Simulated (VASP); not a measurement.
**SiMo3: relaxation of cell and atoms with PBE**

SiMo3:

```
CELL_PARAMETERS angstrom
4.26123 0.00000 0.00000
0.00000 4.26123 0.00000
0.00000 0.00000 4.00131
ATOMIC_POSITIONS crystal
Si 0.50000 0.50000 0.50000
Mo 0.00000 0.50000 0.00000
Mo 0.50000 0.00000 0.00000
Mo 0.00000 0.00000 0.50000
```

The cell was built by a generator and needn't be a form met in nature.

```json
{"Program": "VASP 6.6.1", "Task": "relaxation of cell and atoms", "Functional": "PBE", "Potentials or basis": "VASP PAW PBE potentials, release 64 (Si, Mo_sv)", "Cutoff": "520 eV", "k mesh": "5 × 5 × 5", "Occupations": "gaussian, width 0.15 eV", "Spin": "no spin polarisation", "Further INCAR settings": "PREC = Normal; ALGO = Fast; EDIFF = 0.0001; IBRION = 2; EDIFFG = -0.08; NSW = 24; ISIF = 3"}
```

```yaml
Relaxed_volume: 14.90 Å³/atom
Relaxed_cell: a = 4.310 Å, b = 4.310 Å, c = 3.209 Å, α = 90.00°, β = 90.00°, γ = 90.00°
Space_group_after_relaxing_to_0.05_Å: P4/mmm (No. 123)
Energy_gained_by_relaxing: 402.8 meV/atom
Ionic_steps: 22
Pressure_after_relaxing: -0.2 GPa
Band_gap_on_the_k_mesh: none (metal or under the smearing width)
```

Stress tensor (GPa, compression positive):
```
-0.55  0.00  0.00
 0.00 -0.55  0.00
 0.00  0.00  0.44
```

Step by step:
```tsv
step	energy change (eV)	largest force (eV/Å)	pressure (GPa)	volume (Å³)
1	0.0000	0.0000	-29.49	72.66
2	5.0012	0.0000	158.85	42.86
3	-1.3613	0.0000	-4.86	61.31
4	-1.3785	0.0000	-1.62	60.44
5	-1.3806	0.0000	-0.43	60.02
6	-1.3798	0.0000	0.66	59.78
7	-1.3894	0.0000	1.14	59.75
8	-1.4256	0.0000	1.38	59.62
9	-1.5145	0.0000	2.66	59.19
10	-1.4986	0.0000	9.20	57.64
11	-1.5802	0.0000	4.42	58.69
12	-1.5814	0.0000	6.29	58.21
13	-1.5890	0.0000	5.57	58.38
14	-1.5934	0.0000	5.52	58.49
15	-1.6001	0.0000	3.49	58.84
16	-1.6004	0.0000	3.10	58.92
17	-1.6000	0.0000	3.20	59.03
18	-1.6029	0.0000	2.61	59.13
19	-1.6091	0.0000	1.18	59.43
20	-1.6107	0.0000	-1.39	60.04
21	-1.6118	0.0000	-1.08	59.81
22	-1.6111	0.0000	-0.22	59.61
```

Final structure:
```yaml
crystal:
  lattice:
    - [4.30977, 0.00000, 0.00000]
    - [0.00000, 4.30977, 0.00000]
    - [0.00000, 0.00000, 3.20938]
  atoms:
    - { symbol: Si, position: [0.50000, 0.50000, 0.50000] }
    - { symbol: Mo, position: [0.00000, 0.50000, 0.00000] }
    - { symbol: Mo, position: [0.50000, 0.00000, 0.00000] }
    - { symbol: Mo, position: [0.00000, 0.00000, 0.50000] }
```

Levels at points of the mesh, in eV from the Fermi level:
```
           k point  band 21  band 22  band 23  band 24  band 25  band 26
(0.00, 0.00, 0.00)    -1.76     0.35     0.35     0.39     1.74     2.01
```

It took 95 s on 1 thread of Intel(R) Xeon(R) 6975P-C (Granite Rapids), with other jobs on the host, peak memory 0.16 GiB.

Caveat: the volume moved by over 15 % at a fixed basis, so the end points are rough; the relaxation stopped at a loose force limit of 0.08 eV/Å, so its end isn't a converged minimum.
